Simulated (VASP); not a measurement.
# BaF2 (Fm-3m) in VASP: band structure with PBE+D3(BJ)

Aim: the band structure of BaF2 with PBE+D3(BJ).

All numbers are computed with VASP 6.6.1; they aren't measurements. Logs are shortened: lines on timing, memory, paths and dates and some standing lists are left out, and cuts for length are marked.

### Step 1. The structure

Symmetry: Fm-3m, No. 225, cubic system. The conventional cell has a = 6.243 Å, b = 6.243 Å, c = 6.243 Å, α = 90.00°, β = 90.00°, γ = 90.00°. Ba (site symmetry m-3m) has 8 F at 2.70 Å as nearest neighbours. F (site symmetry -43m) has 4 Ba at 2.70 Å as nearest neighbours.

The cell was built by a generator and needn't be a form met in nature.

### Step 2. Band structure, PBE+D3(BJ)

INCAR reads:

```
ALGO = Fast
EDIFF = 1E-6
ENCUT = 520
GGA = PE
ISIF = 2
ISMEAR = 0
IVDW = 12
LASPH = T
LCHARG = F
LREAL = F
LWAVE = F
NBANDS = 19
NELM = 100
PREC = Accurate
SIGMA = 0.02
```

KPOINTS reads:

```
k-points
0
Gamma
  8 8 8
```

POSCAR reads:

```
BaF2                                    
1.0
   -0.0000000000      3.1212968940      3.1212968940
    3.1212968940      0.0000000000      3.1212968940
    3.1212968940      3.1212968940     -0.0000000000
  Ba              F             
     1     2
Direct
     0.0000000000000000    0.0000000000000000    0.0000000000000000
     0.2500000000000000    0.2500000000000000    0.2500000000000000
     0.7500000000000000    0.7500000000000000    0.7500000000000000
```

KPOINTS_OPT reads:

```
path GXWKGLUWLK,UX
15
line-mode
reciprocal
 0.0000000000  0.0000000000  0.0000000000  G
 0.5000000000  0.0000000000  0.5000000000  X

 0.5000000000  0.0000000000  0.5000000000  X
 0.5000000000  0.2500000000  0.7500000000  W

 0.5000000000  0.2500000000  0.7500000000  W
 0.3750000000  0.3750000000  0.7500000000  K

 0.3750000000  0.3750000000  0.7500000000  K
 0.0000000000  0.0000000000  0.0000000000  G

 0.0000000000  0.0000000000  0.0000000000  G
 0.5000000000  0.5000000000  0.5000000000  L

 0.5000000000  0.5000000000  0.5000000000  L
 0.6250000000  0.2500000000  0.6250000000  U

 0.6250000000  0.2500000000  0.6250000000  U
 0.5000000000  0.2500000000  0.7500000000  W

 0.5000000000  0.2500000000  0.7500000000  W
 0.5000000000  0.5000000000  0.5000000000  L

 0.5000000000  0.5000000000  0.5000000000  L
 0.3750000000  0.3750000000  0.7500000000  K

 0.6250000000  0.2500000000  0.6250000000  U
 0.5000000000  0.0000000000  0.5000000000  X
```

Potentials or basis: VASP PAW PBE potentials, release 64 (Ba_sv, F).

Run with:

```
$ cat potpaw_PBE.64/Ba_sv/POTCAR potpaw_PBE.64/F/POTCAR > POTCAR
$ mpirun -np 1 vasp_std > vasp.out
```

OUTCAR:

```text
EDIFF = 1E-6
   ENCUT = 520
   GGA = PE
   ISIF = 2
   ISMEAR = 0
   IVDW = 12
   LASPH = T
   LREAL = F
   NELM = 100
   PREC = Accurate
 IVDW          = 12

 ion  position               nearest neighbor table
   1  0.000  0.000  0.000-   3 2.70   3 2.70   3 2.70   2 2.70   2 2.70   2 2.70   3 2.70   2 2.70

   2  0.250  0.250  0.250-   1 2.70   1 2.70   1 2.70   1 2.70
   3  0.750  0.750  0.750-   1 2.70   1 2.70   1 2.70   1 2.70

  LATTYP: Found a face centered cubic cell.
 ALAT       =     6.2425937880

  Lattice vectors:

 A1 = (   0.0000000000,   3.1212968940,   3.1212968940)
 A2 = (   3.1212968940,   0.0000000000,   3.1212968940)
 A3 = (   3.1212968940,   3.1212968940,   0.0000000000)

Analysis of symmetry for initial positions (statically):
=====================================================================
 Subroutine PRICEL returns:
 Original cell was already a primitive cell.

 Routine SETGRP: Setting up the symmetry group for a
 face centered cubic supercell.

 Subroutine GETGRP returns: Found 48 space group operations
 (whereof 48 operations were pure point group operations)
 out of a pool of 48 trial point group operations.

The static configuration has the point symmetry O_h .

Analysis of symmetry for dynamics (positions and initial velocities):
=====================================================================
 Subroutine PRICEL returns:
 Original cell was already a primitive cell.

 Routine SETGRP: Setting up the symmetry group for a
 face centered cubic supercell.

 Subroutine GETGRP returns: Found 48 space group operations
 (whereof 48 operations were pure point group operations)
 out of a pool of 48 trial point group operations.

The dynamic configuration has the point symmetry O_h .

 Subroutine INISYM returns: Found 48 space group operations
 (whereof 48 operations are pure point group operations),
 and found     1 'primitive' translations

----------------------------------------------------------------------------------------

                                     Primitive cell

  volume of cell :      60.8184

  direct lattice vectors                    reciprocal lattice vectors
     0.000000000  3.121296894  3.121296894    -0.160189824  0.160189824  0.160189824
     3.121296894  0.000000000  3.121296894     0.160189824 -0.160189824  0.160189824
     3.121296894  3.121296894  0.000000000     0.160189824  0.160189824 -0.160189824

  length of vectors
     4.414180400  4.414180400  4.414180400     0.277456914  0.277456914  0.277456914

  position of ions in fractional coordinates (direct lattice)
     0.000000000  0.000000000  0.000000000
     0.250000000  0.250000000  0.250000000
     0.750000000  0.750000000  0.750000000

  ion indices of the primitive-cell ions
   primitive index   ion index
                 1           1
                 2           2
                 3           3

----------------------------------------------------------------------------------------

 KPOINTS: k-points

Automatic generation of k-mesh.
 Grid dimensions read from file:
 generate k-points for:    8    8    8

 Generating k-lattice:

  Cartesian coordinates                     Fractional coordinates (reciprocal lattice)
    -0.020023728  0.020023728  0.020023728     0.125000000  0.000000000  0.000000000
     0.020023728 -0.020023728  0.020023728     0.000000000  0.125000000  0.000000000
     0.020023728  0.020023728 -0.020023728     0.000000000  0.000000000  0.125000000

  Length of vectors
     0.034682114  0.034682114  0.034682114

  Shift w.r.t. Gamma in fractional coordinates (k-lattice)
     0.000000000  0.000000000  0.000000000

 Subroutine IBZKPT returns following result:
 ===========================================

 Found     29 irreducible k-points:

 Following reciprocal coordinates:
            Coordinates               Weight
  0.000000  0.000000  0.000000      1.000000
  0.125000  0.000000  0.000000      8.000000
  0.250000  0.000000  0.000000      8.000000
  0.375000  0.000000  0.000000      8.000000
  0.500000  0.000000  0.000000      4.000000
  0.125000  0.125000  0.000000      6.000000
[... 16 lines left out ...]
  0.500000  0.250000  0.125000     48.000000
 -0.375000  0.250000  0.125000     24.000000
 [... further k-points ...]
   k-points           NKPTS =     29   k-points in BZ     NKDIM =     29   number of bands    NBANDS=     19
   number of dos      NEDOS =    301   number of ions     NIONS =      3
   total plane-waves  NPLWV =  46656
   dimension x,y,z NGX =    36 NGY =   36 NGZ =   36
   dimension x,y,z NGXF=    72 NGYF=   72 NGZF=   72
   ions per type =               1   2
   NGX,Y,Z   is equivalent  to a cutoff of  13.56, 13.56, 13.56 a.u.
   NGXF,Y,Z  is equivalent  to a cutoff of  27.12, 27.12, 27.12 a.u.
 SYSTEM =  unknown system
   PREC   = accura    normal or accurate (medium, high low for compatibility)
   ISTART =      0    job   : 0-new  1-cont  2-samecut
   ICHARG =      2    charge: 1-file 2-atom 10-const
   ISPIN  =      1    spin polarized calculation?
   LNONCOLLINEAR =      F non collinear calculations
   LSORBIT =      F    spin-orbit coupling
   LASPH  =      T    aspherical Exc in radial PAW
   ENCUT  =  520.0 eV  38.22 Ry    6.18 a.u.   8.21  8.21  8.21*2*pi/ulx,y,z
   NELM   =    100;   NELMIN=  2; NELMDL= -5     # of ELM steps
   EDIFF  = 0.1E-05   stopping-criterion for ELM
   LREAL  =      F    real-space projection
   EDIFFG = 0.1E-04   stopping-criterion for IOM
   NSW    =      0    number of steps for IOM
   IBRION =     -1    ionic relax: 0-MD 1-quasi-New 2-CG
   NFREE  =      0    steps in history (QN), initial steepest desc. (CG)
   ISIF   =      2    stress and relaxation
   ISYM   =      2    0-nonsym 1-usesym 2-fastsym
   POTIM  = 0.5000    time-step for ionic-motion
   TEBEG  =    0.0;   TEEND  =   0.0 temperature during run
   PSTRESS=    0.0 pullay stress
   NELECT =      24.0000    total number of electrons
   NUPDOWN=      -1.0000    fix difference up-down
   EMIN   =  10.00;   EMAX   =-10.00  energy-range for DOS
   EFERMI =   0.00;   METHOD = LEGACY
   ISMEAR =     0;   SIGMA  =   0.02  broadening in eV -4-tet -1-fermi 0-gaus
   EFERMI_NEDOS =   21; number of points for ismear=-14 and -15
   IALGO  =     68    algorithm
   IMIX   =      4    mixing-type and parameters
     AMIX     =   0.40;   BMIX     =  1.00
     AMIX_MAG =   1.60;   BMIX_MAG =  1.00
  volume/ion in A,a.u.               =      20.27       136.81
  Fermi-wavevector in a.u.,A,eV,Ry     =   1.200789  2.269163 19.618174  1.441895
  Thomas-Fermi vector in A             =   2.336616
   LORBIT       =      0    0 simple, 1 ext, 2 COOP (PROOUT), +10 PAW based schemes
   GGA     = PE    functional components
   LHFCALC =     F    Hartree Fock is set to
   AEXX    =    0.0000 exact exchange contribution
   IVDW    =    12    specifies the selected vdW correction
   LEPSILON=     F    determine dielectric tensor
   LRPA    =     F    only Hartree local field effects (RPA)
 non-spin polarized calculation
 RMM-DIIS sequential band-by-band and
 Gauss-broadening in eV      SIGMA  =   0.02
  energy-cutoff  :      520.00
  volume of cell :       60.82
 maximum number of plane-waves:      1660
 NGX is ok and might be reduce to    36
   NGX = 17   NGY = 17   NGZ = 17

 number of electron      24.0000013 magnetization

 Free energy of the ion-electron system (eV)
  ---------------------------------------------------
  ext. energy  EPLUGINS =         0.00000000
  ---------------------------------------------------
  free energy    TOTEN  =       -17.12365616 eV

  energy without entropy =      -17.12365616  energy(sigma->0) =      -17.12365616

 E-fermi :  -1.9550     XC(G=0):  -8.6074

 val. band max:       -2.1532555709   @ k =  -0.2500   0.2500   0.0000
 cond. band min:       4.5199219687   @ k =   0.0000   0.0000   0.0000
 fundamental gap:      6.6731775396
 Fermi energy:        -1.9549977906

 k-point     1 :       0.0000    0.0000    0.0000
  band No.  band energies     occupation
      1     -25.3082      2.00000
      2     -21.0535      2.00000
      3     -21.0300      2.00000
      4     -10.1723      2.00000
      5     -10.1723      2.00000
      6     -10.1723      2.00000
[... 11 lines left out ...]
     18       9.0701      0.00000
     19      13.1535      0.00000

 k-point     2 :       0.1250    0.0000    0.0000
  band No.  band energies     occupation
      1     -25.2821      2.00000
      2     -21.0695      2.00000
      3     -21.0605      2.00000
      4     -10.1983      2.00000
      5     -10.1944      2.00000
      6     -10.1944      2.00000
[... 11 lines left out ...]
     18       9.0847      0.00000
     19      12.4853      0.00000

 k-point     3 :       0.2500    0.0000    0.0000
  band No.  band energies     occupation
      1     -25.2174      2.00000
      2     -21.1524      2.00000
      3     -21.0929      2.00000
      4     -10.2551      2.00000
      5     -10.2466      2.00000
      6     -10.2466      2.00000
[... 11 lines left out ...]
     18       9.1371      0.00000
     19      11.4672      0.00000

 k-point     4 :       0.3750    0.0000    0.0000
  band No.  band energies     occupation
      1     -25.1495      2.00000
      2     -21.2424      2.00000
      3     -21.1212      2.00000
      4     -10.3045      2.00000
      5     -10.2971      2.00000
      6     -10.2971      2.00000
[... 11 lines left out ...]
     18       9.2205      0.00000
     19      11.2129      0.00000

 k-point     5 :       0.5000    0.0000    0.0000
  band No.  band energies     occupation
      1     -25.1204      2.00000
      2     -21.2808      2.00000
      3     -21.1325      2.00000
      4     -10.3230      2.00000
      5     -10.3175      2.00000
      6     -10.3175      2.00000
[... 11 lines left out ...]
     18       9.2675      0.00000
     19      11.5160      0.00000
[... 334 lines left out ...]
      2     -21.3517      2.00000
      3     -21.1705      2.00000
      4     -10.5312      2.00000
      5     -10.5312      2.00000
      6     -10.0289      2.00000
[... 11 lines left out ...]
     18      10.5490      0.00000
     19      12.7330      0.00000

 k-point    22 :       0.3750    0.2500    0.1250
  band No.  band energies     occupation
      1     -25.1676      2.00000
      2     -21.1973      2.00000
      3     -21.1346      2.00000
      4     -10.3513      2.00000
      5     -10.3431      2.00000
      6     -10.1706      2.00000
[... 11 lines left out ...]
     18       9.4783      0.00000
     19      12.0692      0.00000

 k-point    23 :       0.5000    0.2500    0.1250
  band No.  band energies     occupation
      1     -25.1118      2.00000
      2     -21.2498      2.00000
      3     -21.1783      2.00000
      4     -10.4111      2.00000
      5     -10.3462      2.00000
      6     -10.2278      2.00000
[... 11 lines left out ...]
     18       9.9596      0.00000
     19      11.7128      0.00000

 k-point    24 :      -0.3750    0.2500    0.1250
  band No.  band energies     occupation
      1     -25.0881      2.00000
      2     -21.2717      2.00000
      3     -21.1972      2.00000
      4     -10.4351      2.00000
      5     -10.2999      2.00000
      6     -10.2985      2.00000
[... 11 lines left out ...]
     18      10.2829      0.00000
     19      11.5396      0.00000

 [... further k-points ...]

------------------------ aborting loop because EDIFF is reached ----------------------------------------

 Edisp (eV)   -0.39300

 E8    (eV) :    -0.1891

  FORCE on cell =-STRESS in cart. coord.  units (eV):
  Direction    XX          YY          ZZ          XY          YZ          ZX
  --------------------------------------------------------------------------------------
  -------------------------------------------------------------------------------------
  Total       0.01372     0.01372     0.01372     0.00000    -0.00000    -0.00000
  in kB       0.36131     0.36131     0.36131     0.00000    -0.00000    -0.00000
  external pressure =        0.36 kB  Pullay stress =        0.00 kB

 VOLUME and BASIS-vectors are now :
 -----------------------------------------------------------------------------
  energy-cutoff  :      520.00
  volume of cell :       60.82
      direct lattice vectors                 reciprocal lattice vectors
     0.000000000  3.121296894  3.121296894    -0.160189824  0.160189824  0.160189824
     3.121296894  0.000000000  3.121296894     0.160189824 -0.160189824  0.160189824
     3.121296894  3.121296894  0.000000000     0.160189824  0.160189824 -0.160189824

 POSITION                                       TOTAL-FORCE (eV/Angst)
 -----------------------------------------------------------------------------------
      0.00000      0.00000      0.00000         0.000000     -0.000000      0.000000
      1.56065      1.56065      1.56065         0.000000      0.000000      0.000000
      4.68195      4.68195      4.68195        -0.000000     -0.000000     -0.000000
 -----------------------------------------------------------------------------------
    total drift:                                0.000000      0.000000      0.000000

  FREE ENERGIE OF THE ION-ELECTRON SYSTEM (eV)
  ---------------------------------------------------
  free  energy   TOTEN  =       -17.5166546759 eV

  energy  without entropy=      -17.5166546759  energy(sigma->0) =      -17.51665468
```

Run time: 78 s. Hardware: 1 thread of Intel Xeon 6975P-C (Granite Rapids), shared host; peak memory 0.23 GiB.

What came out:

| Quantity | Value |
| --- | --- |
| Free energy | -17.5167 eV |
| Pressure | 0.0 GPa |
| Band gap on the k mesh | 6.67 eV, indirect (least direct gap 6.74 eV) |
| Band gap along the path | 6.67 eV, indirect (least direct gap 6.74 eV) |
| Dispersion energy per atom | -0.131 eV |

Levels at the corners of the path, in eV from the valence-band top:
```tsv
point	band 8	band 9	band 10	band 11	band 12	band 13	band 14	band 15	band 16	band 17
Γ	-1.44	-1.44	-0.07	-0.07	-0.07	6.67	9.10	9.10	11.22	11.22
X	-0.35	-0.35	-0.33	-0.33	-0.11	7.20	8.89	10.53	11.77	11.77
X	-0.35	-0.35	-0.33	-0.33	-0.11	7.20	8.89	10.53	11.77	11.77
W	-0.62	-0.35	-0.35	-0.29	-0.16	7.51	9.68	9.74	9.74	11.79
W	-0.62	-0.35	-0.35	-0.29	-0.16	7.51	9.68	9.74	9.74	11.79
K	-0.55	-0.51	-0.36	-0.17	-0.17	7.49	9.25	9.82	10.51	11.57
K	-0.55	-0.51	-0.36	-0.17	-0.17	7.49	9.25	9.82	10.51	11.57
Γ	-1.44	-1.44	-0.07	-0.07	-0.07	6.67	9.10	9.10	11.22	11.22
Γ	-1.44	-1.44	-0.07	-0.07	-0.07	6.67	9.10	9.10	11.22	11.22
L	-1.04	-0.65	-0.35	-0.17	-0.17	8.97	9.09	9.09	9.70	11.42
L	-1.04	-0.65	-0.35	-0.17	-0.17	8.97	9.09	9.09	9.70	11.42
U	-0.55	-0.51	-0.36	-0.17	-0.17	7.49	9.25	9.82	10.51	11.57
U	-0.55	-0.51	-0.36	-0.17	-0.17	7.49	9.25	9.82	10.51	11.57
W	-0.62	-0.35	-0.35	-0.29	-0.16	7.51	9.68	9.74	9.74	11.79
W	-0.62	-0.35	-0.35	-0.29	-0.16	7.51	9.68	9.74	9.74	11.79
L	-1.04	-0.65	-0.35	-0.17	-0.17	8.97	9.09	9.09	9.70	11.42
L	-1.04	-0.65	-0.35	-0.17	-0.17	8.97	9.09	9.09	9.70	11.42
K	-0.55	-0.51	-0.36	-0.17	-0.17	7.49	9.25	9.82	10.51	11.57
U	-0.55	-0.51	-0.36	-0.17	-0.17	7.49	9.25	9.82	10.51	11.57
X	-0.35	-0.35	-0.33	-0.33	-0.11	7.20	8.89	10.53	11.77	11.77
```

Caveat: spin-orbit coupling is left out, which moves the levels of the heavy elements.
